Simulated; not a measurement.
This Si5P3 structure is the end of a relaxation. The cell was found from a structure generator's guess, not taken from experiment.

Level of theory: DFT PBE, scalar-relativistic, plane waves, PAW. Cutoff 420 eV, Γ-centred mesh, Gaussian smearing, no spin polarisation.

```cif
data_structure
_symmetry_space_group_name_H-M 'P 1'
_symmetry_Int_Tables_number 1
_cell_length_a 4.9972
_cell_length_b 4.9972
_cell_length_c 4.9972
_cell_angle_alpha 90.000
_cell_angle_beta 90.000
_cell_angle_gamma 90.000
_cell_volume 124.79
loop_
_atom_site_label
_atom_site_type_symbol
_atom_site_fract_x
_atom_site_fract_y
_atom_site_fract_z
_atom_site_occupancy
Si1 Si 0.50000 0.00000 0.00000 1
Si2 Si 0.00000 0.50000 0.00000 1
Si3 Si 0.00000 0.00000 0.50000 1
Si4 Si 0.00000 0.00000 0.00000 1
Si5 Si 0.50000 0.50000 0.50000 1
P1 P 0.00000 0.50000 0.50000 1
P2 P 0.50000 0.00000 0.50000 1
P3 P 0.50000 0.50000 0.00000 1
```

Energies over the elements count from the elements' standard structures at the same level, with no fitted energy shifts. The references include black phosphorus.

(1) What space group does it have?

(2) How far does it lie from the elements in energy?

(3) Is it a metal?

## Answers

(1) Pm-3m (No. 221). Conventional cell: a = 4.997 Å. Si on a site of symmetry 4/mmm is surrounded by 2 Si at 2.50 Å and 4 P at 2.50 Å; Si on a site of symmetry m-3m is surrounded by 6 Si at 2.50 Å; around Si on a second site of symmetry m-3m lie 6 P at 2.50 Å; P is surrounded by 6 Si at 2.50 Å.

(2) +0.12 eV/atom. The separate elements lie lower, so it is unstable against them.

(3) Yes, bands cross the Fermi level on the 6×6×6 mesh.

The last run used a 6×6×6 mesh for its 8-atom cell and Gaussian smearing of 0.10 eV. An odd number of electrons in the primitive cell allows no gap without spin; a larger cell or a magnetic state could open one. The cell is a metal run without spin; a magnetic state may lie lower. The reference form of P is held partly by dispersion forces, which this level lacks. A structure relaxed within its symmetry needn't be a true minimum. Another cell of the same search, in P-3m1, lies 200 meV/atom lower, so this cell isn't the stable form at this level.

Timing: 3 of the runs behind this (PBE cell relaxation; inputs of 8 to 16 atoms) needed 19 s to 6.4 min of wall time each, on one thread of Intel Xeon at 2.5 GHz (Skylake/Cascade Lake). Launch command: `dft run input.yaml --threads 1 --pin off --max-ram 2560MiB --backend cpu --events-out ev --progress --plain --runs-dir out`. The hosts were shared with other jobs. The program was a development build.
